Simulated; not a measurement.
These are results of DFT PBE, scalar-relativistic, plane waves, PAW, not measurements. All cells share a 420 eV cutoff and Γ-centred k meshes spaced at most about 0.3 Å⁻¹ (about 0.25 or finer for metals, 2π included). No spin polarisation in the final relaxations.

All energies are static (0 K, no zero-point motion).

Two relaxed structures of Be3Zn2Te5:

A.

```
CELL_PARAMETERS angstrom
1.94279 1.12167 16.17528
-1.94279 1.12167 16.17528
0.00000 -2.24334 16.17528
ATOMIC_POSITIONS crystal
Be 0.00000 0.00000 0.00000
Be 0.19996 0.19996 0.19996
Be 0.80004 0.80004 0.80004
Zn 0.40030 0.40030 0.40030
Zn 0.59970 0.59970 0.59970
Te 0.69716 0.69716 0.69716
Te 0.30284 0.30284 0.30284
Te 0.89515 0.89515 0.89515
Te 0.50000 0.50000 0.50000
Te 0.10485 0.10485 0.10485
```

B.

```
CELL_PARAMETERS angstrom
-1.96109 1.96109 13.90212
1.96109 -1.96109 13.90212
1.96109 1.96109 -13.90212
ATOMIC_POSITIONS crystal
Be 0.79829 0.79829 0.00000
Be 0.00000 0.00000 0.00000
Be 0.20171 0.20171 0.00000
Zn 0.39922 0.39922 0.00000
Zn 0.60078 0.60078 0.00000
Te 0.89424 0.89424 0.00000
Te 0.50000 0.50000 0.00000
Te 0.10576 0.10576 0.00000
Te 0.70634 0.70634 0.00000
Te 0.29366 0.29366 0.00000
```

**Question.** Which form is favoured at zero pressure, and by what margin per atom?

**Answer.** A is lower, by 29 meV/atom. A has Be and Zn ordered on rock salt sites, space group R-3m (No. 166), 21.1 Å³/atom and no gap on its mesh; B has Be and Zn ordered on rock salt sites, space group I4/mmm (No. 139), 21.4 Å³/atom and no gap. Counting Te atoms around Be and Zn (those within 1.25 times the shortest such distance or 1.15 times the sum of covalent radii, 1.27 where that leaves under three; the shortest distance is added where it exceeds 1.18 times the sum of covalent radii; a slash parts the counts of unlike sites), A has Be 6, Zn 6 and B has Be 6/6 from 2.8 Å, Zn 6. In A, Be on a site of symmetry -3m has 6 Te at 2.69 Å; Zn is surrounded by 6 Te at 2.86–2.90 Å; Te on a site of symmetry 3m has 3 Be at 2.69 Å and 3 Zn at 2.86 Å; 3 more sites not described. In B, Be on a site of symmetry 4mm has 6 Te at 2.56–2.78 Å; Zn has 6 Te at 2.78–2.93 Å; Te on a site of symmetry 4mm has 1 Be at 2.67 Å, 4 Zn at 2.78 Å and 1 Be at 2.94 Å; 3 more sites not described. Both come from invented guesses.

These runs have no spin–orbit coupling, which can matter for Te. Cells relaxed within their symmetry can be saddle points.

Run times: of two of the runs behind this (PBE cell relaxation; inputs of 10 atoms), the shorter took 2.1 min of wall time and the longer 5.4 min, on 4 threads of AMD EPYC 9R45 (Zen 5) or Arm Neoverse N1. Launch command: `dft run input.yaml --threads 4 --pin off --max-ram 8192MiB --backend cpu --events-out ev --progress --plain --runs-dir out`. The hosts were shared, and the program was a development build.
